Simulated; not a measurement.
# A plane-wave run on Ba2CuBrO2

input.yaml

```yaml
crystal:
  lattice:
    - [4.368752, -0.060791, 0.040389]
    - [-2.237023, 3.863498, -0.035853]
    - [-2.109413, 1.266684, 9.706563]
  atoms:
    - { symbol: Ba, position: [0.711326, 0.22211, 0.215421] }
    - { symbol: Ba, position: [0.293992, 0.781439, 0.748337] }
    - { symbol: Cu, position: [0.485786, 0.492289, 0.519449] }
    - { symbol: Br, position: [0.005584, 0.994961, 0.00085] }
    - { symbol: O, position: [0.469516, 0.597355, 0.320727] }
    - { symbol: O, position: [0.549872, 0.41825, 0.697173] }
kpoints:
  mp_grid: { grid: [5, 5, 2], shift: [0.5, 0.5, 0.0] }
magnetization:
  spin_polarized: true
scf:
  occupations: { method: methfessel_paxton, width: 0.238 }
  lower_state_search: "off"
  max_iter: 200
hamiltonian:
  pseudopotentials: { kind: paw }
  xc: r2scan
basis:
  ecutwfc: 500
  fft_grid_basis: typed
output:
  forces: true
  stress: true
  eigenvalues: true
  bader: true
  populations: true
  elf: true
  write_potential: true
  volumetric_format: npy
  dos:
    e_range: [-12, 8]
    de: 0.05
    projected: { site_lists: { Ba: [Ba], Br: [Br], Cu: [Cu], O: [O] } }
checkpoint:
  read: saved_state
```

The run starts from an earlier solution of this cell. The state carries no moments; the state need not be the lowest.

Parts of the output:

```
SCF iter   1: F=—  Δρ=2.36e-3  dr2=3.00e-3  dr2_τ=5.12e-4  dr2_m=0.00e0  M=0.000 μB ∫|m|=0.000 μB
SCF iter   2: F=—  S|Δr|=    0.00e0  Δρ=1.72e-3  dr2=1.63e-3  dr2_τ=6.49e-4  dr2_m=0.00e0  M=0.000 μB ∫|m|=0.000 μB
SCF iter   3: F=—  S|Δr|=    0.00e0  Δρ=8.43e-4  dr2=5.80e-4  dr2_τ=1.59e-4  dr2_m=0.00e0  M=0.000 μB ∫|m|=0.000 μB
SCF iter   4: F=—  S|Δr|=    0.00e0  Δρ=1.99e-4  dr2=2.16e-4  dr2_τ=7.99e-6  dr2_m=0.00e0  M=0.000 μB ∫|m|=0.000 μB
SCF iter   5: F=—  S|Δr|=    0.00e0  Δρ=9.23e-5  dr2=4.44e-5  dr2_τ=3.87e-7  dr2_m=0.00e0  M=0.000 μB ∫|m|=0.000 μB
SCF iter   6: F=—  S|Δr|=    0.00e0  Δρ=3.52e-5  dr2=7.47e-6  dr2_τ=4.98e-8  dr2_m=0.00e0  M=0.000 μB ∫|m|=0.000 μB
SCF iter   7: F=—  S|Δr|=    0.00e0  Δρ=1.91e-5  dr2=2.27e-6  dr2_τ=6.82e-8  dr2_m=0.00e0  M=0.000 μB ∫|m|=0.000 μB
SCF iter   8: F=—  S|Δr|=    0.00e0  Δρ=7.21e-6  dr2=2.63e-7  dr2_τ=3.55e-9  dr2_m=0.00e0  M=0.000 μB ∫|m|=0.000 μB
SCF iter   9: F=-22497.8285 eV  S|Δr|=    0.00e0  Δρ=3.27e-6  dr2=5.85e-8  dr2_τ=3.52e-10  dr2_m=0.00e0  M=0.000 μB ∫|m|=0.000 μB
Magnetization: 0.0000 μB (29.0000 up, 29.0000 down)
Absolute magnetization: 0.0000 μB (∫|ρ↑−ρ↓|)
Spin contamination: 0.0000 ħ² per cell (⟨S²⟩ above its minimum at these occupations)
Per-site moments (μB) at R_I (Å): [(0.0, 1.0286), (0.0, 1.0073), (0.0, 0.7149), (0.0, 1.3143), (0.0, 0.8014), (0.0, 0.7149)]
Free energy (F): -22497.8285 eV
Harris-Foulkes:  -22497.8285 eV  (|F-HF|=5.20e-8)
Internal energy: -22497.8285 eV  (E = F + TS)
E sigma→0 (E₀):  -22497.8285 eV
Fermi energy:    7.2457 eV
--- Per-component energies (eV) ---
  E_band       = -734.8419
  E_kinetic    = 1122.0641
  E_local      = -9168.6427  (includes V_loc(G=0)·N_el)
  E_nonlocal   = 673.7693
  E_hartree    = 3994.1216
  E_xc         = -796.2014
  E_vxc        = -747.3393  (∫ρ·V_xc dr)
  E_paw        = -14771.5084  (= ΣΔE_a)
  E_vpaw       = -646.5241  (= ΣTr[D̂ρ^β])
  E_aug_tail   = 0.0022  (compensation charges beyond the density's cutoff)
  E_vtau       = 43.5584  (kinetic-family band-sum trace: ∫τ·v_τ [+ j·A + Jᵃ·Aᵃ] dr)
  E_ewald      = -3551.0510
  E_core_change = -0.3824  (= ΣΔE_core)
  E_smearing   = 0.0000  (= −TS)
--- Forces (eV/Å), atoms counted from 1 ---
  atom   1  Ba     0.1270     0.5203     1.6329
  atom   2  Ba    -0.4604    -0.6299     0.1819
  atom   3  Cu     0.4169     0.2924    -3.2504
  atom   4  Br    -0.0737    -0.0822    -0.4854
  atom   5  O     -0.2727    -0.5592     0.9638
  atom   6  O      0.2629     0.4586     0.9573
--- Stress (GPa, compression-positive) ---
       -1.2888      -0.1205       0.0105
       -0.1205      -0.9203      -0.1395
        0.0105      -0.1395      -1.4717
  P = ⅓ Tr σ = -1.2269 GPa (-12.269 kbar)
--- Bader charges: 6 sites ---
  site symbol  charge [e]  shift [e]    m [muB]
     0     Ba      1.5439     0.0000     0.0000
     1     Ba      1.5188     0.0000     0.0000
     2     Cu      0.4283     0.0061     0.0000
     3     Br     -0.8028     0.0000     0.0000
     4      O     -1.3642     0.0019     0.0000
     5      O     -1.3240     0.0043     0.0000
```

Origin: a strained cell with displaced atoms, so it need not be a known compound. Caveats: the input typed no starting moments; atoms or cell far from equilibrium; wide smearing.

Timing: the run behind this (6 atoms in its input) took 2 min on one thread (processor not recorded). The program was a development build.
